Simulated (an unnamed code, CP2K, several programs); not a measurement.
Energy against volume for an ordered 8-atom cell of Ga₂BiSb on the zincblende lattice (R3m), at fixed shape and fractional coordinates, computed by several methods (PBE and r2SCAN, where shown, with plane waves in the unnamed code); the cell shown is that of r2SCAN. With free coordinates or axes held, a curve is too stiff, and on another method's shape its minimum isn't the method's own volume. Space group R3m (No. 160), trigonal; a = 4.418 Å, c = 43.183 Å in the conventional setting, 30.42 Å³ an atom. Sb has 4 Ga at 2.66–2.69 Å; Sb has 4 Ga at 2.67–2.69 Å; Bi has 4 Ga at 2.72–2.75 Å; Bi has 4 Ga at 2.72–2.74 Å; Ga has 4 Sb at 2.67–2.69 Å; Ga has 3 Sb at 2.69 Å and 1 Bi at 2.75 Å; Ga has 4 Bi at 2.72–2.74 Å; Ga has 1 Sb at 2.66 Å and 3 Bi at 2.72 Å. No spin polarisation. The prototype was imposed, so other structures may be more stable. Energies count from each curve's lowest point; fits are third-order Birch-Murnaghan.

```xyz
8
Lattice="2.2090 1.2754 14.3942 -2.2090 1.2754 14.3942 0.0000 -2.5508 14.3942" Properties=species:S:1:pos:R:3 pbc="T T T"
Sb    0.0000    0.0000    0.0452
Sb    0.0000    0.0000   32.3506
Bi    0.0000    0.0000   21.5500
Bi    0.0000    0.0000   10.8356
Ga    0.0000    0.0000   29.6854
Ga    0.0000    0.0000   18.8039
Ga    0.0000    0.0000    8.0960
Ga    0.0000    0.0000   40.5685
```

Task: PBE, on the shape of its own relaxed cell, gives
```csv
V (Å³/atom),E (meV/atom)
29.880,15.79
30.834,3.71
31.788,0.00
32.741,3.36
33.695,12.68
```
What equilibrium volume and bulk modulus follow?

Result: V₀ = 31.78 Å³ an atom and B₀ = 39 GPa.

PBE/SZV (CP2K), on the shape of the cell shown:
```tsv
V (Å³/atom)	E (meV/atom)
26.765	140.68
28.590	58.83
30.415	0.00
32.240	3.13
34.065	15.29
```
The points scatter about a smooth fit, so no fit is quoted.

r2SCAN, on the shape of its own relaxed cell:

| V (Å³/atom) | E (meV/atom) |
| --- | --- |
| 28.590 | 18.15 |
| 29.503 | 4.25 |
| 30.415 | 0.00 |
| 31.328 | 3.88 |
| 32.240 | 14.58 |

V₀ = 30.41 Å³ an atom and B₀ = 47 GPa.

light PBE (260 eV, its own mesh), on the shape of the cell shown:
```tsv
V (Å³/atom)	E (meV/atom)
27.982	74.82
29.198	43.26
30.415	11.12
31.632	0.00
32.848	8.36
34.065	8.27
```
The points scatter about a smooth fit, as a low cutoff and a light mesh can make them, so no fit is quoted.

Wall time of the runs with 8 atoms in the input, where recorded: PBE single point in the unnamed code (11 runs), 4.5 to 22 s each; r2SCAN single point in the unnamed code (5 runs), 44 to 48 s each. They ran on 2 threads of Arm Neoverse V2. Each time covers all that its run computed. The hosts were shared, so the times are rough. The unnamed code was a development build.
